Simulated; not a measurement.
**Guessed and relaxed cells of TbGa2**

Recipe of this trial structure of TbGa2: random cell by space group and Wyckoff sites (R-3m, No. 166). The dimensions are guesses.

start.cif

```cif
data_structure
_symmetry_space_group_name_H-M 'R-3m:H'
_symmetry_Int_Tables_number 166
_cell_length_a 4.0378
_cell_length_b 4.0378
_cell_length_c 15.8567
_cell_angle_alpha 90.000
_cell_angle_beta 90.000
_cell_angle_gamma 120.000
_cell_volume 223.89
loop_
_atom_site_label
_atom_site_type_symbol
_atom_site_symmetry_multiplicity
_atom_site_Wyckoff_symbol
_atom_site_fract_x
_atom_site_fract_y
_atom_site_fract_z
_atom_site_occupancy
Tb1 Tb 3 a 0.00000 0.00000 0.00000 1
Ga1 Ga 6 c 0.00000 0.00000 0.74098 1
```

The calculation used DFT PBE, scalar-relativistic, plane waves, PAW, and for the lanthanide a 4f-in-core norm-conserving potential. Cutoff 690 eV, Gaussian smearing, Γ-centred meshes. Cell and atoms relax first on a coarse mesh, the cell is then made exact in the group found at 0.06 to 0.08 Å, and last on a converged mesh; the steps can't lower the symmetry of their start. No spin polarisation.

end.cif

```cif
data_structure
_symmetry_space_group_name_H-M 'R-3m:H'
_symmetry_Int_Tables_number 166
_cell_length_a 3.9731
_cell_length_b 3.9731
_cell_length_c 15.8549
_cell_angle_alpha 90.000
_cell_angle_beta 90.000
_cell_angle_gamma 120.000
_cell_volume 216.75
loop_
_atom_site_label
_atom_site_type_symbol
_atom_site_symmetry_multiplicity
_atom_site_Wyckoff_symbol
_atom_site_fract_x
_atom_site_fract_y
_atom_site_fract_z
_atom_site_occupancy
Tb1 Tb 3 a 0.00000 0.00000 0.00000 1
Ga1 Ga 6 c 0.00000 0.00000 0.79450 1
```

The symmetry stays R-3m (No. 166). The volume per atom shrinks by 3.2 %, from 24.9 to 24.1 Å³. The shortest distance goes from 2.61 Å (Tb–Ga) to 2.60 Å (Ga–Ga).

| Item | Value |
| --- | --- |
| Volume per atom | 24.08 Å³ |
| Density | 6.86 g/cm³ |
| Formation energy | −0.34 eV/atom |
| Gap on the 12×12×12 mesh of the 3-atom cell | 0 eV (a metal) |

The zero of energy is the elements' standard structures at the same level; no fitted shifts are applied.

The last run used Gaussian smearing of 0.10 eV. Symmetry constrained the relaxation, so the result can be a saddle point. Another cell of the same search, in P6/mmm, lies 0.32 eV/atom lower, so this cell isn't the stable form at this level.

The lanthanide is trivalent by construction, without f bands, f moments or other valences. The reference runs of the other elements, and any phases without the lanthanide, used 420 eV, which shifts energies against them by under 10 meV/atom. The lanthanide's reference is the lowest of its hcp, dhcp and fcc cells.

Time and hardware: 3 of the runs behind this (PBE cell relaxation; inputs of 3 atoms) needed 40 s to 2.1 min of wall time each, on one thread of Intel Xeon 6975P-C (Granite Rapids). Launch command: `dft run input.yaml --threads 1 --pin off --max-ram 2816MiB --backend cpu --events-out ev --progress --plain --runs-dir out`. The hosts were shared, so the times are rough. The program was a development build.
